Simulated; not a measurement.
Here is an unrelaxed guess for Nd2H3.

```cif
data_structure
_symmetry_space_group_name_H-M 'Immm'
_symmetry_Int_Tables_number 71
_cell_length_a 4.1183
_cell_length_b 4.6847
_cell_length_c 8.4513
_cell_angle_alpha 90.000
_cell_angle_beta 90.000
_cell_angle_gamma 90.000
_cell_volume 163.05
loop_
_atom_site_label
_atom_site_type_symbol
_atom_site_symmetry_multiplicity
_atom_site_Wyckoff_symbol
_atom_site_fract_x
_atom_site_fract_y
_atom_site_fract_z
_atom_site_occupancy
Nd1 Nd 4 j 0.50000 0.00000 0.69700 1
H1 H 2 a 0.00000 0.00000 0.00000 1
H2 H 4 h 0.50000 0.25360 0.00000 1
```

Level of theory: DFT PBE, scalar-relativistic, plane waves, PAW, and for the lanthanide a 4f-in-core norm-conserving potential. Settings: cutoff 660 eV, Γ-centred mesh 6×6×6 on the computed 5-atom cell, Gaussian smearing of 0.10 eV; no spin polarisation.

The zero of energy is the elements' standard structures at the same level (H₂ as a molecule); no fitted shifts are applied.

**Question.** How far from equilibrium is it?

**Answer.** The pressure is -3.5 GPa (the mean over three directions, positive in compression), the largest force is 0.63 eV/Å, and the energy is +0.41 eV/atom against the elements. The shortest distance is 2.31 Å.

**Question.** How much does it gain on relaxing, and where does it end?

**Answer.** Relaxing gains about 0.66 eV/atom (the start's value is from the coarse mesh, so the gain is rough) in 20 ionic steps and ends at −0.24 eV/atom on the finer mesh. The symmetry stays Immm (No. 71). The volume per atom shrinks by 11.5 %, from 16.3 to 14.4 Å³. The shortest distance goes from 2.31 Å (H–H) to 2.38 Å (Nd–H). Conventional cell: a = 3.485 Å, b = 6.341 Å, c = 6.530 Å. Around Nd lie 2 H at 2.38 Å and 6 H at 2.55–2.68 Å; around H on a site of symmetry mmm lie 4 Nd at 2.38 Å and 4 H at 2.63 Å; H on a site of symmetry m2m has 1 H at 2.41 Å, 6 Nd at 2.55–2.68 Å and 2 H at 2.63 Å.

The last run used a 12×12×12 mesh for its 5-atom cell and Gaussian smearing of 0.10 eV. With hydrogen, zero-point motion can shift formation energies by some tens of meV/atom. The relaxation can't lower the symmetry of the start. A structure relaxed within its symmetry needn't be a true minimum. Another cell of Nd2H3 relaxed alike, in P-4m2, lies 169 meV/atom lower, so this cell isn't the stable form at this level.

The lanthanide is trivalent by construction, without f bands, f moments or other valences. The reference runs of the other elements, and any phases without the lanthanide, used 420 eV, which shifts energies against them by under 10 meV/atom. The lanthanide's reference is the lowest of its hcp, dhcp and fcc cells.

Wall-clock times with 5 atoms in the input, where recorded: PBE single point, 6.4 s; PBE cell relaxation (3 runs), 1.7 to 3.6 min each. They ran on one thread of Arm Neoverse V1. Launch command: `dft run input.yaml --threads 1 --pin off --max-ram 2560MiB --backend cpu --events-out ev --progress --plain --runs-dir out`. This isn't a like-for-like benchmark. The hosts were shared, and the program was a development build.
